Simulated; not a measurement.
Theory: DFT PBE, scalar-relativistic, plane waves, PAW. All cells share a 420 eV cutoff and Γ-centred k meshes spaced at most about 0.3 Å⁻¹ (2π included). No spin polarisation.

Temperature and zero-point effects are left out.

Two forms of Zn₃CdS₄ were relaxed alike.

A. Space group I-42m (No. 121), tetragonal, a = 5.568 Å, c = 11.088 Å. Around Zn on a site of symmetry -4 lie 4 S at 2.37 Å; Zn on a site of symmetry -42m has 4 S at 2.36 Å; around Cd lie 4 S at 2.54 Å; S has 3 Zn at 2.36–2.37 Å and 1 Cd at 2.54 Å.

B. Space group Pmn2_1 (No. 31), orthorhombic, a = 7.860 Å, b = 6.803 Å, c = 6.436 Å. Around Zn on a site of symmetry 1 lie 4 S at 2.36–2.38 Å; Zn on a site of symmetry m is surrounded by 4 S at 2.35–2.37 Å; around Cd lie 4 S at 2.55–2.56 Å; S on a site of symmetry 1 has 3 Zn at 2.35–2.37 Å and 1 Cd at 2.55 Å; S on a site of symmetry m has 3 Zn at 2.37–2.38 Å and 1 Cd at 2.56 Å; 1 more site not described.

Task: Which is lower in energy, and by how much?

Result: They are level within the accuracy (1 meV/atom apart, with B the lower in these runs). A has Zn and Cd ordered on zinc blende sites, space group I-42m (No. 121), 21.5 Å³/atom and a gap of 1.68 eV on its mesh; B has Zn and Cd ordered on wurtzite sites, space group Pmn2_1 (No. 31), 21.5 Å³/atom and a gap of 1.74 eV. Both come from invented guesses. Shaken at random and relaxed again, A came back.

Kohn–Sham gaps at this level usually fall short of measured ones. Cells without such a test can be saddle points.
